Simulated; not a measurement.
The elements of this relaxed trial crystal are hidden behind letters.

```
lattice vectors (Å)
   7.0299    0.0000    0.0000
  -3.5150    6.0881    0.0000
   0.0000    0.0000    3.4707
fractional positions
X 0.0000 0.0000 0.5000
Z 0.5000 0.0000 0.5000
Z 0.0000 0.5000 0.5000
Z 0.5000 0.5000 0.5000
```

Computed with DFT PBE, scalar-relativistic, plane waves, PAW. Plane waves to 420 eV, a 12×12×14 mesh through Γ for the 4-atom cell and 0.10 eV Gaussian smearing; no spin polarisation.

- Space group: P6/mmm (No. 191)
- Conventional cell: a = 7.030 Å, c = 3.471 Å
- Volume per atom: 37.14 Å³
- Density: 8.48 g/cm³
- Energy over the elements: 0.00 eV/atom
- Gap on the 12×12×14 mesh of the 4-atom cell: 0 eV (a metal)

Energies are uncorrected and count from the elements' standard states at the same level.

Question: X is an s-block element of period 6 and Z is a p-block element of period 6. Which elements are they?

Answer: X = Ba, Z = Pb, so the formula is BaPb3. Density times volume gives a mean mass of 8.48 × 37.14/1.6605 = 189.7 u per atom, and this set has 189.7 u. Ba is surrounded by 2 Ba at 3.47 Å and 6 Pb at 3.51 Å; Pb is surrounded by 6 Pb at 3.47–3.51 Å and 2 Ba at 3.51 Å. Other sets within the hints have nearly the same mass, so mass alone doesn't settle it; this one was computed.

Spin–orbit coupling, which can matter for Pb, is left out. A structure relaxed within its symmetry needn't be a true minimum. Another cell of BaPb3 relaxed alike, in P6/mmm, lies 274 meV/atom lower, so this cell isn't the stable form at this level.

Wall-clock times with 4 atoms in the input, where recorded: PBE single point, 5.9 s; PBE cell relaxation (4 runs), 14 s to 2.5 min each. They ran on one thread of Intel Xeon Platinum 8488C (Sapphire Rapids). Launch command: `dft run input.yaml --threads 1 --pin off --max-ram 2560MiB --backend cpu --events-out ev --progress --plain --runs-dir out`. This isn't a like-for-like benchmark. The hosts were shared with other jobs. The program was a development build.
